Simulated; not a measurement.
**Structure search: one Si₇B candidate**

The calculation used DFT PBE, scalar-relativistic, plane waves, PAW. Cutoff 420 eV, Gaussian smearing, Γ-centred meshes. Cell and atoms relax first on a coarse mesh, the cell is then made exact in the group found at 0.06 to 0.08 Å, and last on a converged mesh; the steps can't lower the symmetry of their start. No spin polarisation.

The cell of Si₇B is invented: species swapped into a database cell of Si7Ge (P-43m, No. 215), with B on the Ge sites. The dimensions are guesses.

```
Si B
1.0
     5.29229    0.00000    0.00000
     0.00000    5.29229    0.00000
     0.00000    0.00000    5.29229
Si B
7 1
Cartesian
  1.3369 1.3369 1.3369
  0.0000 2.6461 2.6461
  2.6461 2.6461 0.0000
  2.6461 0.0000 2.6461
  3.9554 1.3369 3.9554
  3.9554 3.9554 1.3369
  1.3369 3.9554 3.9554
  0.0000 0.0000 0.0000
```

Formation energies are uncorrected and refer to the elements' standard structures at the same level.

Q: Which structure results?

A: The symmetry stays P-43m (No. 215). The volume per atom shrinks by 1.6 %, from 18.5 to 18.2 Å³. The shortest distance goes from 2.28 Å (Si–Si) to 2.07 Å (Si–B). Conventional cell: a = 5.264 Å. Si on a site of symmetry 3m is surrounded by 1 B at 2.07 Å and 3 Si at 2.36 Å; Si on a site of symmetry -42m has 4 Si at 2.36 Å; around B lie 4 Si at 2.07 Å.

```
Si B
1.0
     5.26402    0.00000    0.00000
     0.00000    5.26402    0.00000
     0.00000    0.00000    5.26402
Si B
7 1
Direct
  0.22687 0.22687 0.22687
  0.00000 0.50000 0.50000
  0.50000 0.50000 0.00000
  0.50000 0.00000 0.50000
  0.77313 0.22687 0.77313
  0.77313 0.77313 0.22687
  0.22687 0.77313 0.77313
  0.00000 0.00000 0.00000
```

Q: How does it come out in energy, and is it a metal?

A: The formation energy is +0.11 eV/atom. The gap on the 6×6×6 mesh of the 8-atom cell is 0 eV (a metal).

A positive value: parting into the elements would lower its energy.

The last run used Gaussian smearing of 0.10 eV. The cell is a metal run without spin; a magnetic state may lie lower. A later test with randomly moved atoms came back to the same energy, though modes that don't fit the test's cell weren't probed.

Run times: of two of the runs behind this (PBE cell relaxation; inputs of 8 atoms), the shorter took 4 s of wall time and the longer 11 s, on one thread of AMD EPYC 9R45 (Zen 5). Launch command: `dft run input.yaml --threads 1 --pin off --max-ram 2560MiB --backend cpu --events-out ev --progress --plain --runs-dir out`. The hosts were shared with other jobs. The program was a development build.
